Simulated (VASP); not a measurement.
# TaS2 in VASP: single point with PBEsol

Aim: the single point of TaS2 with PBEsol.

All numbers are computed with VASP 6.6.1; they aren't measurements. Logs are shortened: lines on timing, memory, paths and dates and some standing lists are left out, and cuts for length are marked.

**1. The structure**

The cell holds a slab with vacuum, 3 atoms: a = 3.236 Å, b = 3.236 Å, c = 24.520 Å, α = 90.00°, β = 90.00°, γ = 120.00°.

The cell was built by a generator and needn't be a form met in nature.

**2. Single point, PBEsol, non-collinear spin, zero start, spin-orbit coupling**

Input file INCAR:

```
ALGO = Normal
DIPOL = 0.5 0.5 0.380
EDIFF = 1E-6
ENCUT = 520
GGA = PS
GGA_COMPAT = False
IDIPOL = 3
ISIF = 2
ISMEAR = 0
LASPH = True
LCHARG = True
LDIPOL = True
LMAXMIX = 4
LNONCOLLINEAR = True
LORBIT = 11
LORBMOM = True
LREAL = False
LSORBIT = True
LVACPOTAV = True
LVHAR = True
LWAVE = False
MAGMOM = 0 0 0 0 0 0 0 0 0
NBANDS = 36
NELM = 150
PREC = Accurate
SIGMA = 0.04
```

Input file KPOINTS:

```
k-points
0
Gamma
  12 12 1
```

Input file POSCAR:

```
TaS2
1.0
    3.2356011325      0.0000000000      0.0000000000
   -1.6178005663      2.8021127773      0.0000000000
    0.0000000000      0.0000000000     24.5200000000
S Ta
2 1
Direct
    0.6666666667      0.3333333333      0.3157666607
    0.6666666667      0.3333333333      0.4443318284
    0.3333333333      0.6666666667      0.3803559441
```

Potentials or basis: VASP PAW PBE potentials, release 64 (S, Ta_pv).

Run with:

```bash
cat potpaw_PBE.64/S/POTCAR potpaw_PBE.64/Ta_pv/POTCAR > POTCAR
mpirun -np 1 vasp_ncl > vasp.out
```

OUTCAR:

```text
EDIFF = 1E-6
   ENCUT = 520
   GGA = PS
   ISIF = 2
   ISMEAR = 0
   LASPH = True
   LNONCOLLINEAR = True
   LORBIT = 11
   LREAL = False
   LSORBIT = True
   NELM = 150
   PREC = Accurate

 ion  position               nearest neighbor table
   1  0.667  0.333  0.316-   3 2.45   3 2.45   3 2.45
   2  0.667  0.333  0.444-   3 2.44   3 2.44   3 2.44
   3  0.333  0.667  0.380-   2 2.44   2 2.44   2 2.44   1 2.45   1 2.45   1 2.45

  LATTYP: Found a hexagonal cell.
 ALAT       =     3.2356011325
 C/A-ratio  =     7.5781899548

  Lattice vectors:

 A1 = (   3.2356011325,   0.0000000000,   0.0000000000)
 A2 = (  -1.6178005663,   2.8021127773,   0.0000000000)
 A3 = (   0.0000000000,   0.0000000000,  24.5200000000)

Analysis of symmetry for initial positions (statically):
=====================================================================
 Subroutine PRICEL returns:
 Original cell was already a primitive cell.

 Routine SETGRP: Setting up the symmetry group for a
 hexagonal supercell.

 Subroutine GETGRP returns: Found  6 space group operations
 (whereof  6 operations were pure point group operations)
 out of a pool of 24 trial point group operations.

The static configuration has the point symmetry C_3v.

Analysis of symmetry for dynamics (positions and initial velocities):
=====================================================================
 Subroutine PRICEL returns:
 Original cell was already a primitive cell.

 Routine SETGRP: Setting up the symmetry group for a
 hexagonal supercell.

 Subroutine GETGRP returns: Found  6 space group operations
 (whereof  6 operations were pure point group operations)
 out of a pool of 24 trial point group operations.

The dynamic configuration has the point symmetry C_3v.

Analysis of structural, dynamic, and magnetic symmetry:
=====================================================================
 Subroutine PRICEL returns:
 Original cell was already a primitive cell.

 Routine SETGRP: Setting up the symmetry group for a
 hexagonal supercell.

 Subroutine GETGRP returns: Found  6 space group operations
 (whereof  6 operations were pure point group operations)
 out of a pool of 24 trial point group operations.

The overall configuration has the point symmetry C_3v.

 Subroutine INISYM returns: Found  6 space group operations
 (whereof  6 operations are pure point group operations),
 and found     1 'primitive' translations

----------------------------------------------------------------------------------------

                                     Primitive cell

  volume of cell :     222.3111

  direct lattice vectors                    reciprocal lattice vectors
     3.235601132  0.000000000  0.000000000     0.309061581  0.178436787  0.000000000
    -1.617800566  2.802112777  0.000000000     0.000000000  0.356873573  0.000000000
     0.000000000  0.000000000 24.520000000     0.000000000  0.000000000  0.040783034

  length of vectors
     3.235601132  3.235601133 24.520000000     0.356873573  0.356873573  0.040783034

  position of ions in fractional coordinates (direct lattice)
     0.666666667  0.333333333  0.315766661
     0.666666667  0.333333333  0.444331828
     0.333333333  0.666666667  0.380355944

  ion indices of the primitive-cell ions
   primitive index   ion index
                 1           1
                 2           2
                 3           3

----------------------------------------------------------------------------------------

 KPOINTS: k-points

Automatic generation of k-mesh.
 Grid dimensions read from file:
 generate k-points for:   12   12    1

 Generating k-lattice:

  Cartesian coordinates                     Fractional coordinates (reciprocal lattice)
     0.025755132  0.014869732  0.000000000     0.083333333 -0.000000000  0.000000000
     0.000000000  0.029739464  0.000000000     0.000000000  0.083333333  0.000000000
     0.000000000  0.000000000  0.040783034     0.000000000  0.000000000  1.000000000

  Length of vectors
     0.029739464  0.029739464  0.040783034

  Shift w.r.t. Gamma in fractional coordinates (k-lattice)
     0.000000000  0.000000000  0.000000000

 Subroutine IBZKPT returns following result:
 ===========================================

 Found     31 irreducible k-points:

 Following reciprocal coordinates:
            Coordinates               Weight
  0.000000  0.000000  0.000000      1.000000
  0.083333 -0.000000  0.000000      3.000000
 -0.083333  0.000000  0.000000      3.000000
  0.166667 -0.000000  0.000000      3.000000
 -0.166667  0.000000  0.000000      3.000000
  0.250000 -0.000000  0.000000      3.000000
[... 16 lines left out ...]
  0.250000  0.166667  0.000000      6.000000
 -0.250000 -0.166667  0.000000      6.000000
 [... further k-points ...]
   k-points           NKPTS =     31   k-points in BZ     NKDIM =     31   number of bands    NBANDS=     36
[... 35 lines left out ...]
   IMIX   =      4    mixing-type and parameters
     AMIX     =   0.40;   BMIX     =  1.00
     AMIX_MAG =   1.60;   BMIX_MAG =  1.00
  volume/ion in A,a.u.               =      74.10       500.08
  Fermi-wavevector in a.u.,A,eV,Ry     =   0.768535  1.452321  8.036231  0.590646
  Thomas-Fermi vector in A             =   1.869329
   LORBIT       =     11    0 simple, 1 ext, 2 COOP (PROOUT), +10 PAW based schemes
   GGA     = PS    functional components
   LHFCALC =     F    Hartree Fock is set to
   AEXX    =    0.0000 exact exchange contribution
   IVDW    =     0    specifies the selected vdW correction
   LEPSILON=     F    determine dielectric tensor
   LRPA    =     F    only Hartree local field effects (RPA)
 Gauss-broadening in eV      SIGMA  =   0.04
  energy-cutoff  :      520.00
  volume of cell :      222.31
 maximum number of plane-waves:     12086
   NGX = 13   NGY = 13   NGZ = 91

 number of electron      23.0000000 magnetization       0.0000000      0.0000000      0.0000000

 dipolmoment           0.000000      0.000000      0.000290 electrons x Angstroem

 number of electron      23.0000006 magnetization       0.0000000     -0.0000000     -0.0000000

 number of electron      23.0000006 magnetization       0.0000000     -0.0000000      0.0000000

 dipolmoment           0.000000      0.000000     -0.001811 electrons x Angstroem

 Free energy of the ion-electron system (eV)
  ---------------------------------------------------
  ext. energy  EPLUGINS =         0.00000000
  ---------------------------------------------------
  free energy    TOTEN  =       -25.24359218 eV

  energy without entropy =      -25.24087284  energy(sigma->0) =      -25.24223251

 E-fermi :  -3.1610     XC(G=0):  -3.0923

 val. band max:       -3.1665925806   @ k =   0.2500   0.1667   0.0000
 cond. band min:      -3.1592318222   @ k =   0.1667   0.1667   0.0000
 fundamental gap:      0.0073607585
 Fermi energy:        -3.1610242759

 k-point     1 :       0.0000    0.0000    0.0000
  band No.  band energies     occupation
      1     -42.6252      1.00000
      2     -42.6252      1.00000
      3     -34.9405      1.00000
      4     -34.9405      1.00000
      5     -34.7497      1.00000
      6     -34.7497      1.00000
[... 901 lines left out ...]
     34       4.4498      0.00000
     35       4.7207      0.00000

 [... further k-points ...]

 [bands above 35 left out]

------------------------ aborting loop because EDIFF is reached ----------------------------------------

  FORCE on cell =-STRESS in cart. coord.  units (eV):
  Direction    XX          YY          ZZ          XY          YZ          ZX
  --------------------------------------------------------------------------------------
  -------------------------------------------------------------------------------------
  Total        1.9294690      1.9294690      0.1498671     -0.0000000      0.0000000      0.0000000
  in kB       13.9055233     13.9055233      1.0800795     -0.0000000      0.0000000      0.0000000
  external PRESSURE =       9.6303754 kB  Pullay stress =       0.0000000 kB

 VOLUME and BASIS-vectors are now :
 -----------------------------------------------------------------------------
  energy-cutoff  :      520.00
  volume of cell :      222.31
      direct lattice vectors                 reciprocal lattice vectors
     3.235601132  0.000000000  0.000000000     0.309061581  0.178436787  0.000000000
    -1.617800566  2.802112777  0.000000000     0.000000000  0.356873573  0.000000000
     0.000000000  0.000000000 24.520000000     0.000000000  0.000000000  0.040783034

 POSITION                                       TOTAL-FORCE (eV/Angst)
 -----------------------------------------------------------------------------------
      1.61780      0.93404      7.74260         0.000000      0.000000      0.039256
      1.61780      0.93404     10.89502         0.000000     -0.000000      0.150165
     -0.00000      1.86808      9.32633        -0.000000      0.000000     -0.189421
 -----------------------------------------------------------------------------------
    total drift:                               -0.000000      0.000000     -0.000064

  FREE ENERGIE OF THE ION-ELECTRON SYSTEM (eV)
  ---------------------------------------------------
  free  energy   TOTEN  =       -25.2435921801 eV

  energy  without entropy=      -25.2408728398  energy(sigma->0) =      -25.24223251

 vacuum level on the upper side and lower side of the slab         2.691         2.728

 orbital moment (x)

 # of ion     p       d       tot
 ----------------------------------------
  1         0.000   0.000   0.000
  2         0.000   0.000   0.000
  3         0.000   0.000   0.000
 ----------------------------------------
            0.000   0.000   0.000

 orbital moment (y)

 # of ion     p       d       tot
 ----------------------------------------
  1         0.000   0.000   0.000
  2         0.000   0.000   0.000
  3         0.000  -0.000  -0.000
 ----------------------------------------
            0.000  -0.000   0.000

 orbital moment (z)

 # of ion     p       d       tot
 ----------------------------------------
  1         0.000   0.000   0.000
  2         0.000   0.000   0.000
  3         0.000  -0.000  -0.000
 ----------------------------------------
            0.000  -0.000  -0.000

 Spin-Orbit-Coupling matrix elements

 Ion:    1  E_soc:     -0.0043223
 l=   1
     0.0000000    -0.0006268    -0.0009077
    -0.0006268     0.0000000    -0.0006268
    -0.0009077    -0.0006268     0.0000000
 l=   2
     0.0000000     0.0000000     0.0000000     0.0000000     0.0000000
     0.0000000     0.0000000     0.0000000     0.0000000     0.0000000
     0.0000000     0.0000000     0.0000000     0.0000000     0.0000000
     0.0000000     0.0000000     0.0000000     0.0000000     0.0000000
     0.0000000     0.0000000     0.0000000     0.0000000     0.0000000
 l=   3
     0.0000000     0.0000000     0.0000000     0.0000000     0.0000000     0.0000000     0.0000000
     0.0000000     0.0000000     0.0000000     0.0000000     0.0000000     0.0000000     0.0000000
     0.0000000     0.0000000     0.0000000     0.0000000     0.0000000     0.0000000     0.0000000
     0.0000000     0.0000000     0.0000000     0.0000000     0.0000000     0.0000000     0.0000000
[... 29 lines left out ...]
 l=   2
     0.0000000    -0.0029663     0.0000000    -0.0029663    -0.0203012
    -0.0029663     0.0000000    -0.0090311    -0.0025974    -0.0029663
     0.0000000    -0.0090311     0.0000000    -0.0090311     0.0000000
    -0.0029663    -0.0025974    -0.0090311     0.0000000    -0.0029663
    -0.0203012    -0.0029663     0.0000000    -0.0029663     0.0000000
 l=   3
     0.0000000     0.0000000     0.0000000     0.0000000     0.0000000     0.0000000     0.0000000
     0.0000000     0.0000000     0.0000000     0.0000000     0.0000000     0.0000000     0.0000000
     0.0000000     0.0000000     0.0000000     0.0000000     0.0000000     0.0000000     0.0000000
     0.0000000     0.0000000     0.0000000     0.0000000     0.0000000     0.0000000     0.0000000
     0.0000000     0.0000000     0.0000000     0.0000000     0.0000000     0.0000000     0.0000000
     0.0000000     0.0000000     0.0000000     0.0000000     0.0000000     0.0000000     0.0000000
     0.0000000     0.0000000     0.0000000     0.0000000     0.0000000     0.0000000     0.0000000

 total charge

# of ion       s       p       d       tot
------------------------------------------
    1        1.348   2.373   0.000   3.721
    2        1.348   2.380   0.000   3.727
    3        0.307   6.238   2.384   8.929
--------------------------------------------------
tot          3.003  10.990   2.384  16.377

 magnetization (x)

# of ion       s       p       d       tot
------------------------------------------
    1        0.000   0.000   0.000   0.000
    2       -0.000   0.000   0.000   0.000
    3        0.000   0.000   0.000   0.000
--------------------------------------------------
tot          0.000   0.000   0.000   0.000

 magnetization (y)

# of ion       s       p       d       tot
------------------------------------------
    1        0.000   0.000   0.000   0.000
    2        0.000   0.000   0.000   0.000
    3        0.000   0.000   0.000   0.000
--------------------------------------------------
tot          0.000   0.000   0.000   0.000

 magnetization (z)

# of ion       s       p       d       tot
------------------------------------------
    1        0.000   0.000   0.000   0.000
    2        0.000   0.000   0.000   0.000
    3        0.000   0.000   0.000   0.000
--------------------------------------------------
tot          0.000   0.000   0.000   0.000
```

Run time: 7.5 min. Hardware: 1 thread of Intel Xeon 6975P-C (Granite Rapids), shared host; peak memory 1 GiB.

Results:

```yaml
Free_energy: -25.2436 eV
Largest_force: 0.189 eV/Å
Net_moment: 0.00 μB per cell
Valence_electrons_inside_the_program's_atomic_spheres: S 3.72, 3.73; Ta 8.93
Work_function_of_the_upper_face: 5.85 eV
Work_function_of_the_lower_face: 5.89 eV
```

Forces on the atoms (eV/Å):
```
S    0.000  0.000  0.039
S    0.000  0.000  0.150
Ta   0.000  0.000 -0.189
```

Moments on the atoms (μB; x, y, z):
```
S   0.00 0.00 0.00
S   0.00 0.00 0.00
Ta  0.00 0.00 0.00
```

Caveat: the PAW data sets were made with another functional, which shifts forces and pressure a little.
